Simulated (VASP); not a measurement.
# Zr: Hubbard U by linear response

Zr, P6_3/mmc (no. 194), 36 atoms in the cell. LDA, linear-response Hubbard U; PAW potentials Zr_sv (LDA set).

Shifted element: Zr; Shifted shell (l): 2; Cell repeated: 3 × 3 × 2; Shifts (eV): -0.2, -0.1, 0.1, 0.2.

## Input

INCAR.step1:
```
PREC = Accurate
ENCUT = 450
EDIFF = 1E-7
NELM = 200
ALGO = Normal
ISMEAR = 1
SIGMA = 0.1
LREAL = False
LASPH = True
LMAXMIX = 4
LORBIT = 11
LWAVE = True
LCHARG = True
GGA = CA
VOSKOWN = 1
ISPIN = 2
MAGMOM = 0 0 0 0 0 0 0 0 0 0 0 0 0 0 0 0 0 0 0 0 0 0 0 0 0 0 0 0 0 0 0 0 0 0 0 0
AMIX = 0.2
BMIX = 1E-4
AMIX_MAG = 0.8
BMIX_MAG = 1E-4
```

INCAR.step2, as INCAR.step1 but for:
```
- LWAVE = True
- LCHARG = True
+ LWAVE = False
+ LCHARG = False
+ LDAU = True
+ LDAUTYPE = 3
+ LDAUL = 2 -1
+ LDAUU = -0.2 0
+ LDAUJ = -0.2 0
+ LDAUPRINT = 1
+ ISTART = 1
+ ICHARG = 11
```

INCAR.step3, as INCAR.step2 but for:
```
- ICHARG = 11
+ ICHARG = 1
```

INCAR.step4, as INCAR.step3 but for:
```
- LDAUU = -0.2 0
- LDAUJ = -0.2 0
- ICHARG = 1
+ LDAUU = -0.1 0
+ LDAUJ = -0.1 0
+ ICHARG = 11
```

INCAR.step5, as INCAR.step4 but for:
```
- ICHARG = 11
+ ICHARG = 1
```

INCAR.step6, as INCAR.step5 but for:
```
- LDAUU = -0.1 0
- LDAUJ = -0.1 0
- ICHARG = 1
+ LDAUU = 0.1 0
+ LDAUJ = 0.1 0
+ ICHARG = 11
```

INCAR.step7, as INCAR.step6 but for:
```
- ICHARG = 11
+ ICHARG = 1
```

INCAR.step8, as INCAR.step7 but for:
```
- LDAUU = 0.1 0
- LDAUJ = 0.1 0
- ICHARG = 1
+ LDAUU = 0.2 0
+ LDAUJ = 0.2 0
+ ICHARG = 11
```

INCAR.step9, as INCAR.step8 but for:
```
- ICHARG = 11
+ ICHARG = 1
```

KPOINTS:
```
k-points
0
Gamma
  3 3 3
```

POSCAR:
```
Zr
1.0
    9.6960000000      0.0000000000      0.0000000000
   -4.8480000000      8.3969823150      0.0000000000
    0.0000000000      0.0000000000     10.2940000000
Zr Zr
1 35
Direct
    0.2222222222      0.1111111111      0.3750000000
    0.2222222222      0.1111111111      0.8750000000
    0.2222222222      0.4444444444      0.3750000000
    0.2222222222      0.4444444444      0.8750000000
    0.2222222222      0.7777777778      0.3750000000
    0.2222222222      0.7777777778      0.8750000000
    0.5555555556      0.1111111111      0.3750000000
    0.5555555556      0.1111111111      0.8750000000
    0.5555555556      0.4444444444      0.3750000000
    0.5555555556      0.4444444444      0.8750000000
    0.5555555556      0.7777777778      0.3750000000
    0.5555555556      0.7777777778      0.8750000000
    0.8888888889      0.1111111111      0.3750000000
    0.8888888889      0.1111111111      0.8750000000
    0.8888888889      0.4444444444      0.3750000000
    0.8888888889      0.4444444444      0.8750000000
    0.8888888889      0.7777777778      0.3750000000
    0.8888888889      0.7777777778      0.8750000000
    0.1111111111      0.2222222222      0.1250000000
    0.1111111111      0.2222222222      0.6250000000
    0.1111111111      0.5555555556      0.1250000000
    0.1111111111      0.5555555556      0.6250000000
    0.1111111111      0.8888888889      0.1250000000
    0.1111111111      0.8888888889      0.6250000000
    0.4444444444      0.2222222222      0.1250000000
    0.4444444444      0.2222222222      0.6250000000
    0.4444444444      0.5555555556      0.1250000000
    0.4444444444      0.5555555556      0.6250000000
    0.4444444444      0.8888888889      0.1250000000
    0.4444444444      0.8888888889      0.6250000000
    0.7777777778      0.2222222222      0.1250000000
    0.7777777778      0.2222222222      0.6250000000
    0.7777777778      0.5555555556      0.1250000000
    0.7777777778      0.5555555556      0.6250000000
    0.7777777778      0.8888888889      0.1250000000
    0.7777777778      0.8888888889      0.6250000000
```

Commands (each step's output is kept before the next begins):
```
cat potpaw_LDA.64/Zr_sv/POTCAR potpaw_LDA.64/Zr_sv/POTCAR > POTCAR
cp INCAR.step1 INCAR
mpirun -np 4 vasp_std > vasp.out
cp CHGCAR CHGCAR.0
cp WAVECAR WAVECAR.0
cp INCAR.step2 INCAR
mpirun -np 4 vasp_std > vasp.out
cp CHGCAR.0 CHGCAR
cp WAVECAR.0 WAVECAR
cp INCAR.step3 INCAR
mpirun -np 4 vasp_std > vasp.out
cp CHGCAR.0 CHGCAR
cp WAVECAR.0 WAVECAR
cp INCAR.step4 INCAR
mpirun -np 4 vasp_std > vasp.out
cp CHGCAR.0 CHGCAR
cp WAVECAR.0 WAVECAR
cp INCAR.step5 INCAR
mpirun -np 4 vasp_std > vasp.out
cp CHGCAR.0 CHGCAR
cp WAVECAR.0 WAVECAR
cp INCAR.step6 INCAR
mpirun -np 4 vasp_std > vasp.out
cp CHGCAR.0 CHGCAR
cp WAVECAR.0 WAVECAR
cp INCAR.step7 INCAR
mpirun -np 4 vasp_std > vasp.out
cp CHGCAR.0 CHGCAR
cp WAVECAR.0 WAVECAR
cp INCAR.step8 INCAR
mpirun -np 4 vasp_std > vasp.out
cp CHGCAR.0 CHGCAR
cp WAVECAR.0 WAVECAR
cp INCAR.step9 INCAR
mpirun -np 4 vasp_std > vasp.out
```

## Result

- U (eV): 3.9
- Bare response (electrons/eV): 0.615
- Relaxed response (electrons/eV): 0.180

Electrons in the shifted shell, density kept fixed:

| Shift (eV) | Electrons |
|---|---|
| -0.20 | 1.525 |
| -0.10 | 1.583 |
| 0.00 | 1.643 |
| 0.10 | 1.706 |
| 0.20 | 1.771 |

Electrons in the shifted shell, density relaxed:

| Shift (eV) | Electrons |
|---|---|
| -0.20 | 1.607 |
| -0.10 | 1.625 |
| 0.00 | 1.643 |
| 0.10 | 1.661 |
| 0.20 | 1.679 |

Limits: The slopes are limited by the printed digits (0.001 electrons) and by how far each density was converged; images of the shifted atom lie 9.7 Å apart, and larger cells weren't run.

VASP 6.6.1 took 7179 s on 4 cores (Intel Xeon 6975P-C (Granite Rapids)), a shared host.
